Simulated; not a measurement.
**Step by step: SbAs, relaxation of cell and atoms**

Level of theory: DFT, PBE, PAW with the program's default frozen-core files, scalar-relativistic.

Command: `dft run input.yaml --threads 1 --pin off --max-ram 2048MiB --backend cpu --events-out ev --progress --plain --runs-dir out` The run took 19 s on 1 thread of Intel(R) Xeon(R) Platinum 8488C (Sapphire Rapids) (shared host), peak memory 0.47 GiB.

```yaml
crystal:
  lattice:
    - [0.0, 2.6855498755, 2.6855498755]
    - [2.6855498755, 0.0, 2.6855498755]
    - [2.6855498755, 2.6855498755, 0.0]
  atoms:
    - { symbol: As, position: [0.0, 0.0, 0.0] }
    - { symbol: Sb, position: [0.5, 0.5, 0.5] }
kpoints:
  mp_grid: { grid: [13, 13, 13] }
scf:
  occupations: { method: fermi_dirac, width: 0.03 }
hamiltonian:
  xc: pbe
  pseudopotentials: { kind: paw }
output:
  forces: true
  stress: true
relax:
  f_tol: 0.005
  max_steps: 80
  cell: {}
```

No spin–orbit coupling, which matters for the heavy atoms here.

The cell is built from the rocksalt type as a first guess.

The cutoff is 420 eV; energies and pressures of the walk include the program's estimate of the Pulay term.

Each frame lists the cell vectors (Å), then Cartesian positions (Å); symmetry keeps all forces zero. Free energies count from the first step, -11339.6800 eV.

The walk took 8 evaluations in all; steps that aren't listed are left out.

Step 1: E = 0.0 meV, P = 30.06 GPa

```
cell 0.0000 2.6856 2.6856 2.6856 0.0000 2.6856 2.6856 2.6856 0.0000
As    0.0000    0.0000    0.0000
Sb    2.6856    2.6856    2.6856
```

Step 2:

```
cell 0.0000 2.8165 2.8165 2.8165 0.0000 2.8165 2.8165 2.8165 0.0000
As    0.0000    0.0000    0.0000
Sb    2.8165    2.8165    2.8165
```

Step 3: E = -817.1 meV, P = 2.68 GPa

```
cell 0.0000 2.8877 2.8877 2.8877 0.0000 2.8877 2.8877 2.8877 0.0000
As    0.0000    0.0000    0.0000
Sb    2.8877    2.8877    2.8877
```

Step 4: E = -830.5 meV, P = -0.39 GPa

```
cell 0.0000 2.9276 2.9276 2.9276 0.0000 2.9276 2.9276 2.9276 0.0000
As    0.0000    0.0000    0.0000
Sb    2.9276    2.9276    2.9276
```

Step 5: E = -830.9 meV, P = 0.00 GPa

```
cell 0.0000 2.9221 2.9221 2.9221 0.0000 2.9221 2.9221 2.9221 0.0000
As    0.0000    0.0000    0.0000
Sb    2.9221    2.9221    2.9221
```

Step 6: E = -836.3 meV, P = 0.21 GPa (the cell of the step before, solved again on a basis chosen afresh, hence the jump)

**Question.** Give the energy, pressure of step 2.

**Answer.** E = -689.0 meV, P = 9.63 GPa
```
As    0.0000    0.0000    0.0000
Sb    2.8165    2.8165    2.8165
```

**Question.** How does the relaxation end?

**Answer.** It converges, with a = 5.850 Å, b = 5.850 Å, c = 5.850 Å, α = 90.00°, β = 90.00°, γ = 90.00° (conventional cell, space group Fm-3m). The last solve (on a basis chosen afresh for the final cell, so its energy is not quite comparable) gives E = -836.4 meV, P = 0.02 GPa:
```
cell 0.0000 2.9250 2.9250 2.9250 0.0000 2.9250 2.9250 2.9250 0.0000
As    0.0000    0.0000    0.0000
Sb    2.9250    2.9250    2.9250
```
